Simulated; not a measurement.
The computed numbers are results of PBE, scalar-relativistic (no spin polarisation) in a plane-wave PAW code at 420 eV, 8×8×4 k-mesh, Gaussian smearing of 0.05 eV; PAW files: the program's generated set soft_2.

The calculation on XAs2, where X is one element, gave:

- Space group: P4/nmm (No. 129)
- Conventional cell: a = 4.128 Å, b = 4.128 Å, c = 8.527 Å, α = 90.00°, β = 90.00°, γ = 90.00°
- Volume: 24.21 Å³/atom
- Band gap: zero (metallic)
- Density of states at the Fermi level: 0.35 states/(eV·atom)
- Bader charges: X 1.81; As -1.24, -0.57 e
- f electrons (orthogonalised atomic orbitals): X 0.62
- Formation energy from the elements (0 K, uncorrected): -1.04 eV/atom
- Bulk modulus (Birch–Murnaghan): 90 GPa
- Pressure derivative B0′: 4.3

Sites: X on 2c, As on 2c, As on 2a.

Question: Which element is X?
A. Ac
B. Th
C. Pa
D. Ra

Answer: B. X is Th, so the compound is ThAs2.

The start was a prototype's sites filled with these elements; the Crystallography Open Database holds the compound in this structure.

Spin–orbit coupling, which matters for such heavy elements, is left out.

Wall-clock times with 6 atoms in the input, where recorded: PBE fixed-volume relaxation (7 runs), 17 to 19 s each; PBE single point, 26 s. They ran on 4 threads of Intel Xeon Platinum 8488C (Sapphire Rapids). This isn't a like-for-like benchmark. The hosts were shared, and the program was a development build.
